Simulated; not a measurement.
Theory: DFT PBE, scalar-relativistic, plane waves, PAW. All cells share a 420 eV cutoff and Γ-centred k meshes spaced at most about 0.3 Å⁻¹ (about 0.25 or finer for metals, 2π included). No spin polarisation in the final relaxations.

Each of these unrelaxed guesses is relaxed in cell and atoms within its symmetry. A guess keeps its type if space group and coordination stay and the shape of the cell changes little (axis ratios within about 15 %, angles within 6°); the volume may change.

1. Al3B2N

```cif
data_structure
_symmetry_space_group_name_H-M 'R-3m:H'
_symmetry_Int_Tables_number 166
_cell_length_a 4.8061
_cell_length_b 4.8061
_cell_length_c 11.3514
_cell_angle_alpha 90.000
_cell_angle_beta 90.000
_cell_angle_gamma 120.000
_cell_volume 227.07
loop_
_atom_site_label
_atom_site_type_symbol
_atom_site_symmetry_multiplicity
_atom_site_Wyckoff_symbol
_atom_site_fract_x
_atom_site_fract_y
_atom_site_fract_z
_atom_site_occupancy
Al1 Al 9 d 0.83333 0.16667 0.16667 1
B1 B 6 c 0.33333 0.66667 0.29239 1
N1 N 3 a 0.00000 0.00000 0.00000 1
```

2. AlC

```cif
data_structure
_symmetry_space_group_name_H-M 'P4/nmm:1'
_symmetry_Int_Tables_number 129
_cell_length_a 3.3784
_cell_length_b 3.3784
_cell_length_c 4.9458
_cell_angle_alpha 90.000
_cell_angle_beta 90.000
_cell_angle_gamma 90.000
_cell_volume 56.45
loop_
_atom_site_label
_atom_site_type_symbol
_atom_site_symmetry_multiplicity
_atom_site_Wyckoff_symbol
_atom_site_fract_x
_atom_site_fract_y
_atom_site_fract_z
_atom_site_occupancy
Al1 Al 2 a 0.00000 0.00000 0.00000 1
C1 C 2 c 0.00000 0.50000 0.26561 1
```

3. Ta2Si3

```cif
data_structure
_symmetry_space_group_name_H-M 'P-3m1'
_symmetry_Int_Tables_number 164
_cell_length_a 4.1040
_cell_length_b 4.1040
_cell_length_c 4.9535
_cell_angle_alpha 90.000
_cell_angle_beta 90.000
_cell_angle_gamma 120.000
_cell_volume 72.25
loop_
_atom_site_label
_atom_site_type_symbol
_atom_site_symmetry_multiplicity
_atom_site_Wyckoff_symbol
_atom_site_fract_x
_atom_site_fract_y
_atom_site_fract_z
_atom_site_occupancy
Ta1 Ta 2 d 0.33333 0.66667 0.13500 1
Si1 Si 1 a 0.00000 0.00000 0.00000 1
Si2 Si 2 d 0.33333 0.66667 0.64100 1
```

Question: Which guesses survive the relaxation?

Answer: Guess 3 keeps its type.

| guess | kept | start group | end group | V start (Å³/atom) | V end | b/a and c/a, end over start | nearest neighbours start | nearest neighbours end |
| --- | --- | --- | --- | --- | --- | --- | --- | --- |
| 1 | no | R-3m | R-3m | 12.6 | 10.7 | 1.00, 0.58 | Al 6, B 16, N 6 | Al 4, B 1, N 6 |
| 2 | no | P4/nmm | P4/nmm | 14.1 | 10.8 | 1.00, 0.52 | Al 8, C 4 | Al 4, C 4 |
| 3 | yes | P-3m1 | P-3m1 | 14.5 | 18.1 | 1.00, 0.96 | Si 6/8, Ta 11 | Si 6/8, Ta 11 |

Neighbours count within 15 % of an atom's shortest distance; end groups are read at 0.02 Å (0.05 Å in metals).

Spin–orbit coupling, which can matter for Ta, is left out. Cells relaxed within their symmetry can be saddle points.

In counts of neighbours, a slash parts the counts of unlike sites.

Timing: 3 of the runs behind this (PBE cell relaxation; inputs of 4 to 6 atoms) took 24 to 59 s of wall time each, on one thread of Arm Neoverse V2. Launch command: `dft run input.yaml --threads 1 --pin off --max-ram 2560MiB --backend cpu --events-out ev --progress --plain --runs-dir out`. The hosts were shared with other jobs. The program was a development build.
